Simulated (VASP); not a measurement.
# C: relaxation by Newton steps on RPA forces

C, P-1 (no. 2), 2 atoms in the cell. PBE, RPA forces; PAW potentials C_GW (PBE set).

DAMP_NEWTON: 0.5.

## Input

INCAR:
```
SYSTEM = C
  ISMEAR = 0
  SIGMA = 0.05
  EDIFF = 1E-8
  PREC = Accurate
  LASPH = .TRUE.
  LREAL = .FALSE.
  LCHARG = .FALSE.
  ENCUT = 500
  GGA = PE
  ALGO = RPAR
  LRPAFORCE = .TRUE.
  LFOCKSTD = .TRUE.
  NOMEGA = 8
  ISIF = 0
  PRECFOCK = Normal
  LWAVE = .FALSE.
  MAXMEM = 3500
  DAMP_NEWTON = 0.5
```

KPOINTS:
```
k-points
0
Gamma
  2 2 2
```

POSCAR.step1:
```
C
1.0
    0.0000000000      1.7833700000      1.7833700000
    1.7833700000      0.0000000000      1.7833700000
    1.7833700000      1.7833700000      0.0000000000
C
2
Direct
    0.7477950000      0.7600130000      0.7330050000
    0.5064020000      0.5148400000      0.4830350000
```

Commands (each step's output is kept before the next begins):
```
cat potpaw_PBE.64/C_GW/POTCAR > POTCAR
cp POSCAR.step1 POSCAR
mpirun -np 4 vasp_std > vasp.out
cp CONTCAR POSCAR
rm WAVECAR CHG
mpirun -np 4 vasp_std > vasp.out
cp CONTCAR POSCAR
rm WAVECAR CHG
mpirun -np 4 vasp_std > vasp.out
cp CONTCAR POSCAR
rm WAVECAR CHG
mpirun -np 4 vasp_std > vasp.out
```

## Result

Largest RPA force by step (eV/Å):

| Step | Force |
|---|---|
| 1 | 1.753 |
| 2 | 0.872 |
| 3 | 0.431 |
| 4 | 0.213 |

VASP 6.6.1 took 257 s on 4 cores (Intel Xeon Platinum 8259CL @ 2.50GHz (Skylake/Cascade Lake)), a shared host.
